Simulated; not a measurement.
**V2O3 at a changed volume: Quadrupolar parameters**

The cell is a COD entry, relaxed with PBE at fixed cell and then changed (volume scaled by 0.94, ions relaxed).

Space group C2/c (No. 15); a = 8.4339, b = 4.9006, c = 5.4300 Å, β = 122.98°.

| site | Wyckoff | site symmetry | x | y | z |
| --- | --- | --- | --- | --- | --- |
| V | 8f | 1 | 0.4101 | 0.2486 | 0.9757 |
| O5 | 8f | 1 | 0.8369 | 0.9161 | 0.2459 |
| O9 | 4e | 2 | 0.5000 | 0.0760 | 0.7500 |

One atom of each set is listed; the run and its k-mesh use a cell of 10 atoms with edges of 4.88, 4.88, 5.43 Å.

Method: Kohn–Sham DFT, PBE, plane waves and PAW, scalar-relativistic, collinear spin, 420 eV cutoff, Γ-centred 9×9×8 k-points, Fermi–Dirac smearing 0.05 eV. Start moments as typed (μB): 2 on each V, none on the rest.

V_zz is the principal component of the electric field gradient with the largest magnitude, η = (V_xx − V_yy)/V_zz and C_Q = eQV_zz/h.

⁵¹V: I = 7/2, Q = -52.00 mb; ¹⁷O: I = 5/2, Q = -25.58 mb. Quadrupole moments are those of Pyykkö's year-2017 table.

**Question.** What field gradients does the calculation give at each kind of site?

**Answer.** 

```
site  atoms         first shell  V_zz (10²¹ V/m²)     η  C_Q (MHz)
   V      4  6 O at 1.93–2.05 Å             -1.84  0.74       2.32
  O5      4  4 V at 1.93–2.05 Å             -3.59  0.26       2.22
  O9      2  4 V at 1.95–2.02 Å             -4.06  0.02       2.51
```

The run finds no gap above 0.1 eV (a metal, or nearly one), so the gradients can move by 10 % or more with the k-mesh. Semilocal functionals can leave a metal where correlation in the d or f shell opens a gap in the real compound, and that would change the values at and beside V. At this changed cell the PBE pressure is 9 GPa. Measured V2O3 orders antiferromagnetically, but in this run all moments are parallel, as the start or the cell imposes: fields and spin densities carried over to other atoms belong to this order alone, and gaps, moments and gradients can differ too.

The run behind this (10 atoms in its input) took 74 s (wall time) on 4 threads of Intel Xeon Platinum 8488C (Sapphire Rapids), with a peak memory of 1.9 GiB. The command was `dft run input.yaml --threads 4 --pin off --max-ram 8192MiB --backend cpu --events-out ev --progress --plain --runs-dir out`. The host was shared with other jobs. The program was a development build.
